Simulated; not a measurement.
# Is this Ti3NO2 structure a true minimum?

It was reached by relaxing an invented guess, and it needn't be the stable form of this composition.

Level of theory: DFT PBE, scalar-relativistic, plane waves, PAW. Settings: cutoff 420 eV, Γ-centred mesh 12×12×6 on the computed 6-atom cell, Gaussian smearing of 0.10 eV; no spin polarisation.

The cell below (6 atoms, space group P-3m1 (No. 164)) is relaxed within its symmetry.

```cif
data_structure
_symmetry_space_group_name_H-M 'P 1'
_symmetry_Int_Tables_number 1
_cell_length_a 2.9735
_cell_length_b 2.9735
_cell_length_c 7.6899
_cell_angle_alpha 90.000
_cell_angle_beta 90.000
_cell_angle_gamma 120.000
_cell_volume 58.88
loop_
_atom_site_label
_atom_site_type_symbol
_atom_site_fract_x
_atom_site_fract_y
_atom_site_fract_z
_atom_site_occupancy
Ti1 Ti 0.66667 0.33333 0.85148 1
Ti2 Ti 0.00000 0.00000 0.50000 1
Ti3 Ti 0.33333 0.66667 0.14852 1
N1 N 0.00000 0.00000 0.00000 1
O1 O 0.33333 0.66667 0.67349 1
O2 O 0.66667 0.33333 0.32651 1
```

For the test a repeat of it with 12 atoms (edges 2.97, 5.15, 7.69 Å) was strained at random (σ = 1.5 % a component), the atoms were moved at random (σ = 0.10 Å), and all was relaxed again on a coarse 8×4×4 mesh (in the run’s order of axes) with 0.20 eV smearing, with no symmetry imposed.

An odd number of electrons in the primitive cell allows no gap without spin; a larger cell or a magnetic state could open one.

Q: What happens?

A: It doesn't return. The energy falls by 25 meV/atom on that mesh, the volume changes by 0.2 %, and the end has space group P2_1/m (No. 11) at a loose tolerance. Relaxed again on an 8×12×6 mesh with 0.10 eV smearing, the new structure lies 25 meV/atom below the first (mesh in the axes of the run's cell; the cell below is made exact in the group named). Space group P2_1/m (No. 11), monoclinic, a = 5.229 Å, b = 2.968 Å, c = 7.601 Å, β = 91.4°. Ti on its first site has 3 N at 2.06–2.08 Å, 3 O at 2.19–2.31 Å and 9 Ti at 2.86–3.06 Å; around Ti on its second site lie 3 N at 2.06–2.08 Å, 3 O at 2.16–2.22 Å and 7 Ti at 2.80–2.97 Å; N is surrounded by 6 Ti at 2.06–2.08 Å; O on its first site has 6 Ti at 2.12–2.19 Å; 2 more sites not described.

Space group P2_1/m (No. 11). a = 5.229 Å, b = 2.968 Å, c = 7.601 Å, α = 90.00°, β = 91.38°, γ = 90.00°
```csv
atom,site,symmetry,x,y,z
Ti,2e,m,0.0836,0.7500,0.3489
Ti,2e,m,0.5729,0.2500,0.3534
Ti,2e,m,0.2130,0.2500,0.0068
N,2e,m,0.2457,0.2500,0.5032
O,2e,m,0.8932,0.2500,0.1795
O,2e,m,0.4226,0.7500,0.1594
```

Wall times, where recorded: PBE single point (12 atoms), 12 s; PBE cell relaxation (3 runs, 6 to 12 atoms), 35 s to 5.3 min each. They ran on one thread of Intel Xeon 6975P-C (Granite Rapids). Launch command: `dft run input.yaml --threads 1 --pin off --max-ram 2560MiB --backend cpu --events-out ev --progress --plain --runs-dir out`. The times give a sense of scale, and aren't a controlled comparison. The hosts were shared, so the times are rough. The program was a development build.
